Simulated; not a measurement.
## How far is PAW off for MgTe?

```
Mg Te
1.0
     0.00000    2.98787    2.98787
     2.98787    0.00000    2.98787
     2.98787    2.98787    0.00000
Mg Te
1 1
Direct
  0.00000 0.00000 0.00000
  0.50000 0.50000 0.50000
```

Atoms are numbered in the order listed.

The structure comes from a relaxation in the same program, started in the rocksalt type, and has space group Fm-3m. Whether it is a known phase or the ground state wasn't checked.

Spin–orbit coupling is left out, though it moves levels of the heavy atoms by tenths of an eV or more.

All numbers are computed: DFT, PBE, PAW with the program's default frozen-core files, scalar-relativistic; DFT, PBE, all-electron PAW with datasets made for the crystal, scalar-relativistic; DFT, PBE, all-electron LAPW, scalar-relativistic.

For PAW: a Γ-centred 11×11×11 k mesh, Fermi–Dirac smearing of 0.08 eV, cutoff 420 eV, no spin polarisation. The crystal-made all-electron datasets (AE datasets) take a cutoff of 140 eV at this cell. LAPW targets a basis error of 0.5 meV/atom. The runs share mesh, smearing and spin set-up. Plane-wave (PAW) pressures include the program's estimate of the Pulay term.

Stress and pressure are positive in compression.

Levels count from the top of the valence band.

| quantity | PAW | AE datasets | LAPW |
| --- | --- | --- | --- |
| pressure (GPa) | -0.02 | -0.02 | -0.01 |
| band gap (eV) | 0.446 | 0.442 | 0.441 |
| highest filled level at Γ (eV) | -0.004 | -0.004 | -0.004 |
| lowest empty level at Γ (eV) | 2.099 | 2.096 | 2.095 |
| highest filled level at K (eV) | -1.414 | -1.414 | -1.414 |
| lowest empty level at K (eV) | 1.740 | 1.737 | 1.737 |
| highest filled level at X (eV) | -1.776 | -1.777 | -1.777 |
| lowest empty level at X (eV) | 0.446 | 0.442 | 0.441 |

PAW's pressure differs from the LAPW value by about 0.01 GPa or less. Datasets made for the crystal and LAPW share parts of one code, so their agreement isn't an independent check.

Cost: 3 timed runs behind this (inputs of 2 atoms) needed 4.8 to 11 s of wall time each, on one thread (processor not recorded). The program was a development build.
